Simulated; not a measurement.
## Formation energy of CsCl-type YS

Level of theory: DFT, r²SCAN, scalar-relativistic, no spin polarisation; plane waves to 500 eV with PAW datasets, Γ-centred 10×10×10 mesh, 0.05 eV Gaussian smearing. The datasets are the program's generated set soft_2.

This is a trial structure; measured cells of the compound in the Crystallography Open Database are in space group Fm-3m (rock salt).

The structure is cubic, space group Pm-3m (No. 221). The conventional cell has a = 3.405 Å, b = 3.405 Å, c = 3.405 Å, α = 90.00°, β = 90.00°, γ = 90.00°. Y (site symmetry m-3m) has 8 S at 2.95 Å as nearest neighbours. S (site symmetry m-3m) is surrounded by 8 Y at 2.95 Å. (Shells end 15 % past the nearest neighbour.)

The elements were computed in their standard states with the same datasets, cutoff and functional. Absolute energies hang on the potentials; compare differences alone.

Energy of the relaxed cell (2 atoms, smearing extrapolated to zero): -4769.266 eV. Elements, in eV/atom: Y -3859.708, S -905.816.

**Question.** What is the formation energy?

**Answer.** [-4769.266 − (1 × -3859.708 + 1 × -905.816)] / 2 = -1.87 eV/atom, or -181 kJ per mole of atoms.

The value is for 0 K, without zero-point energy. Uncorrected semilocal values for oxides, chalcogenides and halides often miss by tenths of an eV an atom. A negative value shows stability against the elements alone, not against other compounds or structures.

The calculation's cell holds 17 valence electrons, an odd number. Without magnetic order each band takes two, so one stays part-filled and the crystal must be a metal. (Only strong correlation, outside this picture, could make a Mott insulator of it.) A formal count (Y³⁺, S²⁻) leaves 1 electron a formula unit beyond the anions' closed shells. It goes into the bands above the anion p states, which fits the metal found.

Spin polarisation wasn't tried.

The r2SCAN single point behind this (2 atoms in its input) needed 10 s (wall time) on 2 threads of Arm Neoverse V2, with a peak memory of 0.4 GiB. The command was `dft run input.yaml --threads 2 --pin off --max-ram 2662MiB --backend cpu --events-out ev --progress --plain --runs-dir out`. The host was shared with other jobs. The program was a development build.
